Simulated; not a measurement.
4 guesses for MoBr2 and where they end

Computed with an electronic-structure code, DFT PBE, scalar-relativistic, plane waves, PAW. All cells share a 420 eV cutoff and Γ-centred k meshes spaced about 0.3 Å⁻¹ or finer (0.25 for metals, 2π included). Collinear spin in cells that started with moments and kept them past the coarse steps, no spin elsewhere.

Each guess was relaxed in cell and atoms at zero pressure, within the symmetry of its start. These are static total energies at zero pressure. Coordination counts Br atoms around Mo (those within 1.25 times the shortest such distance or 1.15 times the sum of covalent radii).

```csv
guess,made from,start group,V start (Å³/atom),end group,V end (Å³/atom),coordination at the end,gap on mesh (eV),largest moment (μB),E over the lowest end (meV/atom)
1,a cell proposed by chemical analogy,C2/m,27.5,C2/m,27.7,Mo 6,0,1.1,0
2,random cell,P4_2/mmc,29.1,?,?,?,?,?,?
3,random cell,Cmmm,33.5,Cmmm,46.4,Mo 4,0.83,2.8,113
4,CdCl2 type,R-3m,27.9,R-3m (cadmium chloride),29.0,Mo 6,0,1.5,9
```

Guess 2 as it starts:

```
CELL_PARAMETERS angstrom
4.37291 0.00000 0.00000
0.00000 4.37291 0.00000
0.00000 0.00000 9.12258
ATOMIC_POSITIONS crystal
Mo 0.00000 0.50000 0.50000
Mo 0.50000 0.00000 0.00000
Br 0.00000 0.00000 0.86045
Br 0.00000 0.00000 0.36045
Br 0.00000 0.00000 0.13955
Br 0.00000 0.00000 0.63955
```

Problem. Predict the end of this guess and its energy over the lowest end.

Solution. It ends in space group P4_2/mmc (No. 131), with a = 3.787 Å, c = 15.817 Å, 37.8 Å³/atom and no gap, with moments up to 2.6 μB. It lies 139 meV/atom over the lowest end, above guess 3 and so the highest of the set. Counting Br atoms around Mo, this end has Mo 4 and the lowest (guess 1) has Mo 6.

```
CELL_PARAMETERS angstrom
3.78731 0.00000 0.00000
0.00000 3.78731 0.00000
0.00000 0.00000 15.81747
ATOMIC_POSITIONS crystal
Mo 0.00000 0.50000 0.50000
Mo 0.50000 0.00000 0.00000
Br 0.00000 0.00000 0.88694
Br 0.00000 0.00000 0.38694
Br 0.00000 0.00000 0.11306
Br 0.00000 0.00000 0.61306
```

Formation energies are uncorrected and refer to the elements' standard structures at the same level. The references include crystalline Br.

Problem. Is the lowest end bound against the elements?

Solution. Yes: its formation energy is −0.05 eV/atom. A negative formation energy is needed for stability but isn't enough: competing phases decide.

For metals, differences of a few meV/atom aren't resolved. Weakly bound directions are ill-defined at this level, which has no dispersion term (C2/m, R-3m, Cmmm, P4_2/mmc), and this can change margins and order among such cells. Kohn–Sham gaps at this level usually fall short of measured ones. The reference form of Br is held partly by dispersion forces, which this level lacks. The magnetic state reached may not be the lowest. Cells relaxed within their symmetry can be saddle points. A lower structure may well exist outside this small set. Some candidate types were left out of the draw beforehand, so a known form may be missing.

Cost: 8 of the runs behind this (PBE cell relaxation; inputs of 3 to 6 atoms) took 46 s to 4.1 min of wall time each (median 93 s), on one thread of Intel Xeon at 2.7 GHz. Launch command: `dft run input.yaml --threads 1 --pin off --max-ram 2560MiB --backend cpu --events-out ev --progress --plain --runs-dir out`. The hosts were shared, and the program was a development build.
